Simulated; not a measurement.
An input:

```yaml
crystal:
  lattice:
    - [2.7677954138, 0.0, 0.0]
    - [-1.3838977069, 2.3969811408, 0.0]
    - [0.0, 0.0, 4.9088966175]
  atoms:
    - { symbol: Mo, position: [0.3333333333, 0.6666666667, 0.25] }
    - { symbol: Mo, position: [0.6666666667, 0.3333333333, 0.75] }
hamiltonian:
  xc: revpbe
  pseudopotentials:
    kind: paw
    paw:
      Mo: "pseudopotentials/Mo.paw"
basis:
  ecutwfc: 420
  fft_grid_basis: typed
kpoints:
  mp_grid: { grid: [21, 21, 11], shift: [0, 0, 0] }
magnetization:
  spin_polarized: false
scf:
  occupations: { method: fermi_dirac, width: 0.1 }
output:
  write_density: true
  write_potential: true
  elf: true
  volumetric_format: npy
```

Output

```
Engine: dft, aarch64-unknown-linux-gnu
Pseudopotentials: kind: paw
Pseudopotential: Mo, paw, valence charge 14, recommended cutoff 420 eV (normal) 
Functional definition: revPBE
  parameter kappa = 1.245
  parameter beta = 0.06672455060314922
  exchange = pbe_x(kappa = kappa, mu = beta*pi^2/3)
  correlation = pbe_c(beta = beta)
Crystal: 2 atoms, lattice volume = 32.567 Å³
Basis set: ecut = 420 eV, 653 PW (Γ)
Bands: 18, of which v1, the nominal top of the filled ones, is band 14 counted from 1 (13 counted from 0)
Symmetry: 24 space group operations
Space group: P63/mmc (ITA 194), of the structure as read, at distance tolerance 3.2e-5 Å
k-points: 288 of 4851
Non-local potential: Mo, projectors of the file, l = 0: 3, l = 1: 2, l = 2: 2, l = 3: 1
PAW form: soft (Blöchl's): semilocal exchange-correlation on the pseudo side does not see the compensation charge
PAW frozen core: Mo, regenerated for the run's functional, and the local potential with it (the file was generated under x = pbe(κ = 0.804, μ = 0.2195149727645171), c = pbe(β = 0.06672455060314922))
PAW one-centre angular grid: Mo, 590 points (default); XC on 64 Gauss nodes
Initial density: superposition of atomic densities (neutral atoms: chi_scale 0, normalization atom), corrected by the library's trained network
Initial wavefunctions: pseudopotential atomic-orbital guess
Functional: x = revpbe(κ = 1.245, μ = 0.2195149727645171), c = pbe(β = 0.06672455060314922)
SCF iter   1: F=—  HF=-9921.192625 eV  |F-HF|=—  |Δ(HF+E_count)|=         —  Δρ=5.81e-3  dr2=9.86e-3  ethr=1.77e-3  ⟨swp⟩=5.1  Hψ=23135  notcnv=0
SCF iter   2: F=—  HF=-9921.190909 eV  |F-HF|=—  |Δ(HF+E_count)|=   1.72e-3  Δρ=3.47e-3  dr2=3.53e-3  ethr=3.52e-5  ⟨swp⟩=1.3  Hψ=7713  notcnv=0
SCF iter   3: F=—  HF=-9921.190268 eV  |F-HF|=—  |Δ(HF+E_count)|=   6.41e-4  Δρ=5.42e-4  dr2=6.94e-5  ethr=1.26e-5  ⟨swp⟩=2.0  Hψ=6970  notcnv=0
SCF iter   4: F=—  HF=-9921.190254 eV  |F-HF|=—  |Δ(HF+E_count)|=   1.38e-5  Δρ=1.46e-4  dr2=4.44e-6  ethr=2.48e-7  ⟨swp⟩=2.1  Hψ=8560  notcnv=0
SCF iter   5: F=—  HF=-9921.190253 eV  |F-HF|=—  |Δ(HF+E_count)|=   1.20e-6  Δρ=3.26e-5  dr2=2.17e-7  ethr=1.59e-8  ⟨swp⟩=2.0  Hψ=8725  notcnv=0
SCF iter   6: F=-9921.190253 eV  HF=-9921.190253 eV  |F-HF|=4.86e-10  |Δ(HF+E_count)|=   2.09e-8  Δρ=4.48e-6  dr2=4.94e-9  ethr=3.57e-10  ⟨swp⟩=2.2  Hψ=11045  notcnv=0
SCF 1 converged in 6 iterations: F = -9921.190253 eV  dr2 = 4.94e-9
SCF converged after 6 iterations
Free energy (F): -9921.190253 eV
Harris-Foulkes:  -9921.190253 eV  (|F-HF|=4.86e-10)
Internal energy: -9921.101560 eV  (E = F + TS)
E sigma→0 (E₀):  -9921.145906 eV
Entropy (-TS):   -0.088693 eV (-44.347 meV/atom)
Fermi energy:    19.884275 eV
--- Per-component energies (eV) ---
  E_band       = -131.514420
  E_kinetic    = 880.686623
  E_local      = -1636.927793  (includes V_loc(G=0)·N_el)
  E_nonlocal   = 284.920252
  E_hartree    = 541.796155
  E_xc         = -366.453434
  E_vxc        = -456.892070  (∫ρ·V_xc dr)
  E_paw        = -6412.280699  (= ΣΔE_a)
  E_vpaw       = -286.895123  (= ΣTr[D̂ρ^β])
  E_aug_tail   = 0.000089  (compensation charges beyond the density's cutoff)
  E_ewald      = -3212.711575
  E_core_change = -0.131176  (= ΣΔE_core)
  E_smearing   = -0.088693  (= −TS)
  E_closure    = 0.000000  (closes the sum)
  Σ components = -9921.190253   (vs F -9921.190253, Δ=0.00e0)
--- Band table (eV; the first three rows and the last of 288) ---
  k-point 0: bands = ["-40.9823", "-40.8334", "-15.5188", "-14.5107", "-14.3511", "-14.3511", "-14.2501", "-14.2501", "13.1141", "15.2340", "18.2206", "19.2574", "19.2574", "19.7455", "19.7455", "20.4594", "21.3048", "21.3048"]
  k-point 1: bands = ["-40.9793", "-40.8364", "-15.4995", "-14.5322", "-14.3491", "-14.3491", "-14.2521", "-14.2521", "13.1881", "15.2412", "18.1924", "19.2462", "19.2462", "19.7186", "19.7186", "20.2689", "21.3685", "21.3685"]
  k-point 2: bands = ["-40.9706", "-40.8454", "-15.4426", "-14.5948", "-14.3432", "-14.3432", "-14.2581", "-14.2581", "13.4037", "15.2541", "18.1165", "19.2221", "19.2221", "19.6448", "19.6448", "19.7768", "21.5456", "21.5456"]
  k-point 287: bands = ["-40.6921", "-40.6921", "-15.2834", "-15.2834", "-15.1607", "-15.1241", "-14.6671", "-14.6671", "16.8976", "16.8976", "17.2222", "17.4924", "18.7662", "18.7662", "20.1910", "20.4048", "23.2309", "23.2309"]
```

Timing: the run behind this (2 atoms in its input) took 5.3 s of wall time on 2 threads (processor not recorded). The program was a development build.
